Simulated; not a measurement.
input.yaml

```yaml
crystal:
  lattice:
    - [2.9509006248, 0.0, 0.0]
    - [-1.4754503124, 2.5555549051, 0.0]
    - [0.0, 0.0, 5.8838547497]
  atoms:
    - { symbol: Cd, position: [0.3333333333, 0.6666666667, 0.25] }
    - { symbol: Cd, position: [0.6666666667, 0.3333333333, 0.75] }
hamiltonian:
  xc: r2scan
  pseudopotentials:
    kind: paw
    paw:
      Cd: "pseudopotentials/Cd.paw"
basis:
  ecutwfc: 600
  fft_grid_basis: typed
kpoints:
  mp_grid: { grid: [12, 12, 6], shift: [0, 0, 0] }
magnetization:
  spin_polarized: false
scf:
  occupations: { method: fermi_dirac, width: 0.1 }
  lower_state_search: "off"
output:
  stress: true
```

Terminal output

```
Engine: dft, aarch64-unknown-linux-gnu
Pseudopotentials: kind: paw
Pseudopotential: Cd, paw, valence charge 20, recommended cutoff 500 eV (meta_gga) 
Functional definition: r2SCAN
  parameter k0 = 0.174
  parameter k1 = 0.065
  parameter a1 = 4.9479
  exchange = r2scan_x(k0 = k0, k1 = k1, a1 = a1)
  correlation = r2scan_c
Crystal: 2 atoms, lattice volume = 44.371 Å³
Basis set: ecut = 600 eV, 1505 PW (Γ), exchange–correlation on 96×96×192 points (64 copies of the dense FFT grid, shifted against one another)
Bands: 24, of which v1, the nominal top of the filled ones, is band 20 counted from 1 (19 counted from 0)
Symmetry: 24 space group operations
Space group: P63/mmc (ITA 194), of the structure as read, at distance tolerance 3.5e-5 Å
k-points: 76 of 864
Non-local potential: Cd, projectors of the file, l = 0: 3, l = 1: 2, l = 2: 2, l = 3: 1
PAW form: soft (Blöchl's): semilocal exchange-correlation on the pseudo side does not see the compensation charge
PAW frozen core: Cd, regenerated for the run's functional (the file was generated under x = pbe(κ = 0.804, μ = 0.2195149727645171), c = pbe(β = 0.06672455060314922))
PAW one-centre angular grid: Cd, 590 points (default); XC on 160 Gauss nodes
Initial density: superposition of atomic densities (neutral atoms: chi_scale 0, normalization atom), corrected by the library's trained network
Initial wavefunctions: pseudopotential atomic-orbital guess
Functional: x = r2scan, c = r2scan; τ floored in thin density (d = 2e-4 eV/Å³)
SCF iter   1: F=-16536.381732 eV  HF=-16536.379825 eV  |F-HF|=1.91e-3  |Δ(HF+E_count)|=         —  Δρ=6.44e-3  dr2=9.31e-3  dr2_τ=1.22e-2  ethr=1.77e-3  ⟨swp⟩=5.6  Hψ=7335  notcnv=0
SCF iter   2: F=-16536.384702 eV  HF=-16536.385045 eV  |F-HF|=3.43e-4  |Δ(HF+E_count)|=   5.22e-3  Δρ=3.59e-3  dr2=2.51e-3  dr2_τ=5.00e-4  ethr=2.33e-5  ⟨swp⟩=2.1  Hψ=3251  notcnv=0
SCF iter   3: F=-16536.385216 eV  HF=-16536.385182 eV  |F-HF|=3.42e-5  |Δ(HF+E_count)|=   1.36e-4  Δρ=4.01e-4  dr2=6.56e-5  dr2_τ=4.22e-6  ethr=6.26e-6  ⟨swp⟩=2.0  Hψ=3033  notcnv=0
SCF iter   4: F=-16536.385235 eV  HF=-16536.385231 eV  |F-HF|=4.36e-6  |Δ(HF+E_count)|=   4.94e-5  Δρ=1.38e-4  dr2=8.72e-6  dr2_τ=1.94e-7  ethr=1.64e-7  ⟨swp⟩=2.0  Hψ=2734  notcnv=0
SCF iter   5: F=-16536.385237 eV  HF=-16536.385236 eV  |F-HF|=3.05e-7  |Δ(HF+E_count)|=   5.54e-6  Δρ=4.10e-5  dr2=7.87e-7  dr2_τ=1.74e-8  ethr=2.18e-8  ⟨swp⟩=2.0  Hψ=2736  notcnv=0
SCF iter   6: F=-16536.385237 eV  HF=-16536.385237 eV  |F-HF|=9.34e-9  |Δ(HF+E_count)|=   5.57e-7  Δρ=9.22e-6  dr2=3.65e-8  dr2_τ=2.17e-9  ethr=2.50e-10  ⟨swp⟩=4.5  Hψ=6150  notcnv=0
SCF 1 converged in 6 iterations: F = -16536.385237 eV  dr2 = 3.65e-8
SCF converged after 6 iterations
Free energy (F): -16536.385237 eV
Harris-Foulkes:  -16536.385237 eV  (|F-HF|=9.34e-9)
Internal energy: -16536.374228 eV  (E = F + TS)
E sigma→0 (E₀):  -16536.379732 eV
Entropy (-TS):   -0.011009 eV (-5.505 meV/atom)
Fermi energy:    14.147635 eV
--- Per-component energies (eV) ---
  E_band       = -857.002709
  E_kinetic    = 1011.050519
  E_local      = -6013.325284  (includes V_loc(G=0)·N_el)
  E_nonlocal   = 64.905676
  E_hartree    = 2827.822156
  E_xc         = -337.933684
  E_vxc        = -494.339665  (∫ρ·V_xc dr)
  E_paw        = -8208.248317  (= ΣΔE_a)
  E_vpaw       = -1116.194532  (= ΣTr[D̂ρ^β])
  E_aug_tail   = 0.000004  (compensation charges beyond the density's cutoff)
  E_vtau       = 35.239558  (kinetic-family band-sum trace: ∫τ·v_τ [+ j·A + Jᵃ·Aᵃ] dr)
  E_ewald      = -5879.515757
  E_core_change = -1.129541  (= ΣΔE_core)
  E_smearing   = -0.011009  (= −TS)
  E_closure    = -0.000000  (closes the sum)
  Σ components = -16536.385237   (vs F -16536.385237, Δ=0.00e0)
--- Stress (GPa, compression-positive) ---
       -0.008068       0.000000       0.000000
       -0.000000      -0.008068       0.000000
        0.000000       0.000000       0.000544
  P = ⅓ Tr σ = -0.0052 GPa (-0.052 kbar)
```

Command:

```sh
dft run input.yaml --threads 2 --pin off --max-ram 5120MiB --backend cpu --events-out ev --progress --plain --runs-dir out
```

On 2 threads of Arm Neoverse V1 (shared host) this took about 5.4 s of wall time and 10 s of CPU time, with 0.49 GiB at the peak.
